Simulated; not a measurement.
**La4HfO: competing structures**

Theory: DFT PBE, scalar-relativistic, plane waves, PAW. Settings: cutoff 420 eV, Γ-centred meshes spaced at most about 0.3 Å⁻¹, and about 0.25 Å⁻¹ or finer for metals (2π included), Gaussian smearing. No spin polarisation.

Formation energies are uncorrected and refer to the elements' standard structures at the same level (O₂ as a molecule).

These are static total energies at zero pressure. Only the structures computed here compete, so a lower one can exist. Spin–orbit coupling, which can matter for Hf, is left out.

Invented guesses were relaxed alike, and ends that match in structure were merged. ΔE counts from the first row. Coordination counts Hf or La atoms around O (for each partner element, those within 1.25 times its shortest distance or 1.15 times the sum of covalent radii, where it is the nearest in units of that sum or under 1.3; the shortest distance is added where it is long for a bond). The ends were matched against large subsets of the Crystallography Open Database and the Materials Project, so a missing match doesn't prove that a structure is unreported.

| # | reached from | type and space group | atoms | Å³/atom | coordination | ΔE (meV/atom) | gap on mesh (eV) | in databases |
| --- | --- | --- | --- | --- | --- | --- | --- | --- |
| 1 | Hf4AgPd type (P4/mmm) | P4/mmm (No. 123) | 6 | 26.9 | O 8 | 0 | 0.00 | no match |
| 2 | HfZrB4 type (Pmmm) | Pmmm (No. 47) | 6 | 31.3 | O 4 | 230 | 0.00 | no match |
| 3 | TbCeO4 type (P4/mmm) | P4/mmm (No. 123) | 6 | 28.6 | O 8 | 356 | 0.00 | no match |
| 4 | random cell | F-43m (No. 216) | 6 | 37.4 | O 4 | 810 | 0.00 | no match |
| 5 | YbCdCu4 type (F-43m) | F-43m (No. 216) | 6 | 29.7 | O 12 from 3.7 Å | 1217 | 0.00 | no match |

The lowest: Space group P4/mmm (No. 123), tetragonal, a = 3.317 Å, c = 14.694 Å. La on its first site has 4 La at 3.32 Å, 4 Hf at 3.41 Å and 4 La at 4.06 Å; La on its second site has 4 O at 2.82 Å, 1 La at 3.12 Å, 4 La at 3.32 Å, 4 La at 4.06 Å and 8 La at 4.55–4.69 Å; Hf is surrounded by 4 Hf at 3.32 Å and 8 La at 3.41 Å; O has 8 La at 2.82 Å and 4 O at 3.32 Å. Its energy over the elements is −0.49 eV/atom. It lies below the elements, which doesn't yet make it stable against other compounds or structures. An observed structure of this formula, if there is one, may be missing.

```
CELL_PARAMETERS angstrom
3.31699 0.00000 0.00000
0.00000 3.31699 0.00000
0.00000 0.00000 14.69401
ATOMIC_POSITIONS crystal
La 0.50000 0.50000 0.16848
La 0.00000 0.00000 0.60606
La 0.00000 0.00000 0.39394
La 0.50000 0.50000 0.83152
Hf 0.00000 0.00000 0.00000
O 0.50000 0.50000 0.50000
```

The second: Space group Pmmm (No. 47), orthorhombic, a = 3.327 Å, b = 6.913 Å, c = 8.176 Å. La on its first site has 2 O at 2.42 Å and 5 La at 3.33–3.52 Å; La on its second site has 2 Hf at 3.02 Å and 5 La at 3.14–3.46 Å; around Hf lie 4 La at 3.02 Å and 2 Hf at 3.33 Å; around O lie 4 La at 2.42 Å. Counting Hf or La atoms around O, the first has O 8 and the second has O 4. Cells relaxed within their symmetry can be saddle points. Some types were kept out of the candidates beforehand, so the set may lack a known form.
